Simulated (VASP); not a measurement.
Runs of VASP 6.6.1 on Pt. The structure is hexagonal, space group P6_3/mmc (No. 194). Conventional cell: a = 2.814 Å, b = 2.814 Å, c = 4.896 Å, α = 90.00°, β = 90.00°, γ = 120.00°. Pt (site symmetry -6m2) has 12 Pt at 2.81 to 2.94 Å as nearest neighbours. The cell was built by a generator and needn't be a form met in nature.

| task | cell | k mesh | cutoff (eV) | gap on the mesh (eV) | pressure (GPa) |
| --- | --- | --- | --- | --- | --- |
| single point | P6_3/mmc, 16.78 Å³/atom | 13 × 13 × 7 | 520 | none | 0.9 |
| single point | P6_3/mmc, 14.77 Å³/atom | 14 × 14 × 7 | 520 | none | 37.0 |
| single point | P6_3/mmc, 16.78 Å³/atom | 21 × 21 × 11 | 520 | none | 1.0 |
| relaxation of cell and atoms | relaxed | 13 × 13 × 7 | 600 | none | 0.0 |
| single point | P6_3/mmc, 18.13 Å³/atom | 14 × 14 × 7 | 520 | none | (a) |

Alike in all rows: level BLYP; potentials or basis VASP PAW PBE potentials, release 64 (Pt); no spin polarisation; smearing fermi-dirac 0.1 eV.

Estimate the missing entries.

(a) -11.4.

Caveats: the PAW data sets were made with another functional, which shifts forces and pressure a little; the pressure on the cell as given is tens of GPa (some runs).

A k mesh can miss the band edges, and the runs leave out spin-orbit coupling on Pt.

A gap of «none» marks a metal or a gap under the smearing width.

Wall time of the runs with 2 atoms in the input: BLYP single point (4 runs), 22 to 65 s each; BLYP cell relaxation, 2.2 min. They ran on one MPI rank of Intel Xeon 6975P-C (Granite Rapids). Launch command: `mpirun -np 1 vasp_std > vasp.out`. The times give a sense of scale, and aren't a controlled comparison. The hosts were shared with other jobs, which can slow a run.
